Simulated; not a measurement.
An input:

```yaml
crystal:
  lattice:
    - [0.0, 2.0104774326, 2.0104774326]
    - [2.0104774326, 0.0, 2.0104774326]
    - [2.0104774326, 2.0104774326, 0.0]
  atoms:
    - { symbol: Ru, position: [0.0, 0.0, 0.0] }
hamiltonian:
  xc: blyp
  pseudopotentials:
    kind: paw
    paw:
      Ru: "pseudopotentials/Ru.paw"
basis:
  ecutwfc: 420
  fft_grid_basis: typed
kpoints:
  mp_grid: { grid: [16, 16, 16], shift: [0, 0, 0] }
magnetization:
  spin_polarized: false
scf:
  occupations: { method: fermi_dirac, width: 0.1 }
  lower_state_search: "off"
output:
  stress: true
```

Terminal output

```
Engine: dft, x86_64-unknown-linux-gnu
Pseudopotentials: kind: paw
Pseudopotential: Ru, paw, valence charge 16, recommended cutoff 420 eV (normal) 
Functional definition: BLYP
  parameter beta = 0.0042
  parameter a = 0.04918
  parameter b = 0.132
  parameter c = 0.2533
  parameter d = 0.349
  exchange = b88_x(beta = beta)
  correlation = lyp_c(a = a, b = b, c = c, d = d)
Crystal: 1 atoms, lattice volume = 16.253 Å³
Basis set: ecut = 420 eV, 331 PW (Γ), exchange–correlation on 40×40×40 points (8 copies of the dense FFT grid, shifted against one another)
Bands: 12, of which v1, the nominal top of the filled ones, is band 8 counted from 1 (7 counted from 0)
Symmetry: 48 space group operations
Space group: Fm-3m (ITA 225), of the structure as read, at distance tolerance 2.5e-5 Å
k-points: 145 of 4096
Non-local potential: Ru, projectors of the file, l = 0: 3, l = 1: 2, l = 2: 2, l = 3: 1
PAW form: soft (Blöchl's): semilocal exchange-correlation on the pseudo side does not see the compensation charge
PAW frozen core: Ru, regenerated for the run's functional, and the local potential with it (the file was generated under x = pbe(κ = 0.804, μ = 0.2195149727645171), c = pbe(β = 0.06672455060314922))
PAW one-centre angular grid: Ru, 590 points (default); XC on 64 Gauss nodes
Initial density: superposition of atomic densities (neutral atoms: chi_scale 0, normalization atom), corrected by the library's trained network
Initial wavefunctions: pseudopotential atomic-orbital guess
Functional: x = b88, c = lyp
SCF iter   1: F=—  HF=-5892.226534 eV  |F-HF|=—  |Δ(HF+E_count)|=         —  Δρ=1.49e-2  dr2=3.90e-2  ethr=1.77e-3  ⟨swp⟩=5.0  Hψ=9864  notcnv=0
SCF iter   2: F=—  HF=-5892.217697 eV  |F-HF|=—  |Δ(HF+E_count)|=   8.84e-3  Δρ=6.24e-3  dr2=6.25e-3  ethr=2.44e-4  ⟨swp⟩=1.6  Hψ=2997  notcnv=0
SCF iter   3: F=—  HF=-5892.217333 eV  |F-HF|=—  |Δ(HF+E_count)|=   3.64e-4  Δρ=1.33e-3  dr2=1.55e-4  ethr=3.91e-5  ⟨swp⟩=2.2  Hψ=2288  notcnv=0
SCF iter   4: F=—  HF=-5892.217472 eV  |F-HF|=—  |Δ(HF+E_count)|=   1.39e-4  Δρ=1.48e-4  dr2=1.29e-6  ethr=9.71e-7  ⟨swp⟩=2.7  Hψ=2856  notcnv=0
SCF iter   5: F=—  HF=-5892.217476 eV  |F-HF|=—  |Δ(HF+E_count)|=   3.40e-6  Δρ=3.78e-5  dr2=1.97e-7  ethr=8.03e-9  ⟨swp⟩=2.1  Hψ=2630  notcnv=0
SCF iter   6: F=-5892.217476 eV  HF=-5892.217476 eV  |F-HF|=1.70e-10  |Δ(HF+E_count)|=   4.68e-8  Δρ=2.85e-6  dr2=5.38e-10  ethr=6.25e-10  ⟨swp⟩=4.0  Hψ=5383  notcnv=0
SCF 1 converged in 6 iterations: F = -5892.217476 eV  dr2 = 5.38e-10
SCF converged after 6 iterations
Free energy (F): -5892.217476 eV
Harris-Foulkes:  -5892.217476 eV  (|F-HF|=1.70e-10)
Internal energy: -5892.169445 eV  (E = F + TS)
E sigma→0 (E₀):  -5892.193460 eV
Entropy (-TS):   -0.048031 eV (-48.031 meV/atom)
Fermi energy:    19.205254 eV
--- Per-component energies (eV) ---
  E_band       = -112.603470
  E_kinetic    = 509.936165
  E_local      = -1448.029182  (includes V_loc(G=0)·N_el)
  E_nonlocal   = 343.465851
  E_hartree    = 467.324021
  E_xc         = -185.318036
  E_vxc        = -232.048830  (∫ρ·V_xc dr)
  E_paw        = -3477.994618  (= ΣΔE_a)
  E_vpaw       = -220.574430  (= ΣTr[D̂ρ^β])
  E_aug_tail   = -0.000200  (compensation charges beyond the density's cutoff)
  E_ewald      = -2101.642521
  E_core_change = 0.089075  (= ΣΔE_core)
  E_smearing   = -0.048031  (= −TS)
  E_closure    = 0.000000  (closes the sum)
  Σ components = -5892.217476   (vs F -5892.217476, Δ=0.00e0)
--- Stress (GPa, compression-positive) ---
      -22.405931       0.000000       0.000000
        0.000000     -22.405931       0.000000
       -0.000000      -0.000000     -22.405931
  P = ⅓ Tr σ = -22.4059 GPa (-224.059 kbar)
```

Cost: the BLYP equation of state behind this took 1.2 s (wall time) on 2 threads (processor not recorded). The program was a development build.
